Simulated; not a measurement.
# NbN at a changed volume: Nb-93 nuclear quadrupole resonance

Cell: a COD entry, relaxed with PBE at fixed cell and then changed (volume scaled by 1.06, ions relaxed).

```
Nb N
1.0
     3.02519    0.00000    0.00000
    -1.51260    2.61989    0.00000
     0.00000    0.00000    5.64662
Nb N
2 2
Direct
  0.33333 0.66667 0.25000
  0.66667 0.33333 0.75000
  0.00000 0.00000 0.00000
  0.00000 0.00000 0.50000
```

Sites (sets of like atoms) are named by element and the number of their first atom in this list.

Computed with an electronic-structure code: DFT, PBE, plane waves and PAW, scalar-relativistic, collinear spin, 420 eV cutoff, Γ-centred 18×18×9 k-points, Fermi–Dirac smearing 0.05 eV. Start moments as typed (μB): 2 on each Nb, none on the rest.

Nb-93: I = 9/2, Q = -320.0 mb (year-2017 value). Static lattice, zero field.

Q: At which frequencies do the Nb-93 NQR lines lie?

A: For I = 9/2 and η = 0 the lines are |C_Q|/24 times 1, 2, 3 and 4; η shifts the lowest up most.

| site | atoms | V_zz (10²¹ V/m²) | C_Q (MHz) | η | line frequencies (MHz) |
| --- | --- | --- | --- | --- | --- |
| Nb | 1, 2 | 4.05 | -31.4 | 0.00 | 1.31, 2.61, 3.92, 5.23 |

An axis of threefold or higher order runs through Nb, so V_zz lies along it and η is zero.

With no gap above 0.1 eV, as in a metal, the gradients can converge slowly in k. Without spin–orbit coupling (the program notes it for Nb) the gradients can shift by some per cent, and by up to a factor of two, as the program warns. At this changed cell the PBE pressure is -12 GPa. The start moments die out, and the run ends without spin.

The relaxation (1 step) took 19 s of wall time (19 s of CPU time) and 0.68 GiB at its peak, on 1 thread of AMD EPYC 9R14 (Zen 4) (x86_64; 16 cores open to the job, memory cap 3.0 GiB, no GPU), a shared host with a load of 0.5 a core.
